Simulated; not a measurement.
The calculation used an electronic-structure code, DFT PBE, scalar-relativistic, plane waves, PAW. Settings: cutoff 420 eV, Γ-centred meshes spaced at most about 0.3 Å⁻¹, and about 0.25 Å⁻¹ or finer for metals (2π included), Gaussian smearing. No spin polarisation.

All energies are static (0 K, no zero-point motion).

Task: Order these relaxed structures of Sn4P by energy, lowest first, with the energy over the lowest of them.
A. Space group I422 (No. 97), tetragonal, a = 6.954 Å, c = 5.513 Å. Around Sn lie 2 P at 2.93 Å, 3 Sn at 3.21–3.28 Å and 8 Sn at 3.60–3.66 Å; P has 8 Sn at 2.93 Å.
B. Space group P-3m1 (No. 164), trigonal, a = 4.083 Å, c = 9.339 Å. Sn on its first site has 3 P at 2.82 Å and 3 Sn at 3.23 Å; Sn on its second site is surrounded by 3 Sn at 2.99 Å and 3 Sn at 3.23 Å; around P lie 6 Sn at 2.82 Å.
C. Space group I4/m (No. 87), tetragonal, a = 8.349 Å, c = 3.674 Å. Around Sn lie 2 P at 2.93 Å, 6 Sn at 3.24–3.37 Å and 4 Sn at 3.67–3.71 Å; around P lie 8 Sn at 2.93 Å.
D. Space group I-43m (No. 217), cubic, a = 6.640 Å. Sn is surrounded by 1 P at 2.71 Å, 1 P at 3.04 Å and 6 Sn at 3.33 Å; P has 4 Sn at 2.71 Å and 4 Sn at 3.04 Å.

Result: B (0 meV/atom), C (57 meV/atom), A (86 meV/atom), D (185 meV/atom). Counting Sn atoms around P (those within 1.25 times the shortest such distance or 1.15 times the sum of covalent radii, 1.27 where that leaves under three; a plus sign parts nearer from farther groups; the shortest distance is added where it exceeds 1.18 times the sum of covalent radii): B has P 6; C has P 8 from 2.9 Å; A has P 8 from 2.9 Å; D has P 4+4. All come from invented guesses. Shaken at random and relaxed again, B came back. Even the lowest of the cells shown lies +0.05 eV/atom against the elements.

For metals, differences of a few meV/atom aren't resolved. Cells without such a test can be saddle points. Some candidate types were left out of the draw beforehand, so a known form may be missing.
